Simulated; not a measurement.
# Is this Cr2B3 structure a true minimum?

The cell was found from a structure generator's guess, not taken from experiment.

These are results of DFT PBE, scalar-relativistic, plane waves, PAW, not measurements. Plane waves to 420 eV, a k mesh through Γ of 12×12×10 on the computed 5-atom cell and Gaussian smearing (0.10 eV); no spin polarisation.

The cell below (5 atoms, space group P6/mmm (No. 191)) is relaxed within its symmetry.

```yaml
crystal:
  lattice:
    - [3.99421, 0.00000, 0.00000]
    - [-1.99711, 3.45909, 0.00000]
    - [0.00000, 0.00000, 3.61257]
  atoms:
    - { symbol: Cr, position: [0.33333, 0.66667, 0.00000] }
    - { symbol: Cr, position: [0.66667, 0.33333, 0.00000] }
    - { symbol: B, position: [0.50000, 0.00000, 0.50000] }
    - { symbol: B, position: [0.00000, 0.50000, 0.50000] }
    - { symbol: B, position: [0.50000, 0.50000, 0.50000] }
```

For the test a repeat of it with 10 atoms (edges 3.61, 3.99, 6.92 Å) was strained at random (σ = 1.5 % a component), the atoms were moved at random (σ = 0.10 Å), and all was relaxed again on a coarse 6×6×4 mesh (in the run’s order of axes) with 0.20 eV smearing, with no symmetry imposed.

Trial moments died out on the coarse mesh, so the last step has no spin; another magnetic start might hold.

**Question.** Is the structure stable against such a distortion?

**Answer.** It doesn't return. The energy falls by 16 meV/atom on that mesh, the volume changes by 1.3 %, and the end has space group Pmc2_1 (No. 26) at a loose tolerance. Relaxed again on a 10×6×10 mesh with 0.10 eV smearing, the new structure lies 16 meV/atom below the first (mesh in the axes of the run's cell; the cell below is made exact in the group named). Space group Pmc2_1 (No. 26), orthorhombic, a = 3.587 Å, b = 7.203 Å, c = 3.913 Å. Cr on its first site is surrounded by 2 B at 2.08 Å, 4 B at 2.24 Å and 3 Cr at 2.35–2.37 Å; Cr on its second site has 6 B at 2.08–2.13 Å and 3 Cr at 2.28–2.37 Å; B on its first site has 3 B at 1.81–1.91 Å, 2 Cr at 2.08 Å and 2 Cr at 2.24 Å; around B on its second site lie 1 B at 1.81 Å, 2 B at 2.03 Å, 2 Cr at 2.08 Å and 2 Cr at 2.24 Å; 1 more site not described.

```
Cr B
1.0
     3.58711    0.00000    0.00000
     0.00000    7.20288    0.00000
     0.00000    0.00000    3.91278
Cr B
4 6
Direct
  0.00000 0.59097 0.45472
  0.00000 0.08175 0.02693
  0.00000 0.40903 0.95472
  0.00000 0.91825 0.52693
  0.50000 0.22774 0.04062
  0.50000 0.77226 0.54062
  0.50000 0.46278 0.20348
  0.50000 0.00562 0.77431
  0.50000 0.53722 0.70348
  0.50000 0.99438 0.27431
```

Wall time of the runs with 5 to 10 atoms in the input, where recorded: PBE single point (2 runs), 6.6 to 13 s each; PBE cell relaxation (3 runs), 37 s to 5 min each. They ran on one thread of Arm Neoverse V2. Launch command: `dft run input.yaml --threads 1 --pin off --max-ram 2560MiB --backend cpu --events-out ev --progress --plain --runs-dir out`. Each time covers all that its run computed. The hosts were shared with other jobs. The program was a development build.
